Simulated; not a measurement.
# Nb2N: the cost of one run

Computed with an electronic-structure code (DFT PBE+D3(BJ), scalar-relativistic, plane waves, PAW, unless a step's input says otherwise).

27 further runs of the same task are left out: 27 set aside as unsound or not needed.

**1. The structure to begin with**

Symmetry: C2/m, No. 12, monoclinic system. The conventional cell has a = 5.395 Å, b = 3.115 Å, c = 22.029 Å, α = 90.00°, β = 90.00°, γ = 90.00°. Nb (site symmetry m) has 3 N at 2.13 Å as nearest neighbours. N (site symmetry m) is surrounded by 6 Nb at 2.13 Å.

As a file:

```
CELL_PARAMETERS angstrom
3.11495 0.00000 0.00000
-1.55748 2.69763 0.00000
0.00000 0.00000 22.02894
ATOMIC_POSITIONS crystal
Nb 0.33333 0.66667 0.30707
Nb 0.66667 0.33333 0.20428
N 0.00000 0.00000 0.25567
Nb 0.44444 0.55556 0.58101
Nb 0.77778 0.22222 0.47821
N 0.11111 0.88889 0.52961
```

This is the geometry of the first run shown, built on a cell relaxed beforehand with the same method.

**2. Plan of the line**

Atoms count from 1 in the order of the input.

The upper layer of a bilayer is slid along a line and lifted, both layers rigid.

First coordinate, slide of the upper layer along the long diagonal of the hexagonal surface cell, from Nb5 above Nb1: 9 values from 0.0 to 4.8 Å, periodic. Second coordinate, distance between the facing planes of atoms: 6 values from 3.50 to 5.30 Å.

Nothing else is relaxed. Energies count from the two layers apart. Points are written as (first, second).

**3. Point (2.4 Å, 3.77 Å)**

The cell repeats along c, and a dipole correction in the vacuum removes the field between the copies.

Contents of input.yaml:

```yaml
crystal:
  lattice:
    - [3.1149508251, 0.0, 0.0]
    - [-1.5574754126, 2.6976265461, 0.0]
    - [0.0, 0.0, 22.0289403215]
  atoms:
    - { symbol: Nb, position: [0.3333333333, 0.6666666667, 0.3070719727] }
    - { symbol: Nb, position: [0.6666666667, 0.3333333333, 0.2042767348] }
    - { symbol: "N", position: [0.0, 0.0, 0.2556743537] }
    - { symbol: Nb, position: [0.4444444444, 0.5555555556, 0.5810057195] }
    - { symbol: Nb, position: [0.7777777778, 0.2222222222, 0.4782104816] }
    - { symbol: "N", position: [0.1111111111, -0.1111111111, 0.5296081006] }
basis:
  ecutwfc: 420
kpoints:
  mp_grid: { grid: [12, 12, 1] }
hamiltonian:
  xc: pbe
  pseudopotentials: { kind: paw, paw: { folder: soft_1 } }
  dispersion: d3bj
scf:
  occupations: { method: gaussian, width: 0.1 }
output:
  forces: true
  eigenvalues: true
efield:
  axis: 3
  dipole_correction: true
  ramp_width: 0.04
```

The run is started by

```sh
$ dft run input.yaml --threads 1 --pin off --max-ram 3072MiB --backend cpu --events-out ev --progress --plain --runs-dir out
```

Q: Estimate wall time and peak memory on 1 thread of Intel Xeon 6975P-C (Granite Rapids), shared host.

About 13 s, with a peak of 0.53 GiB.
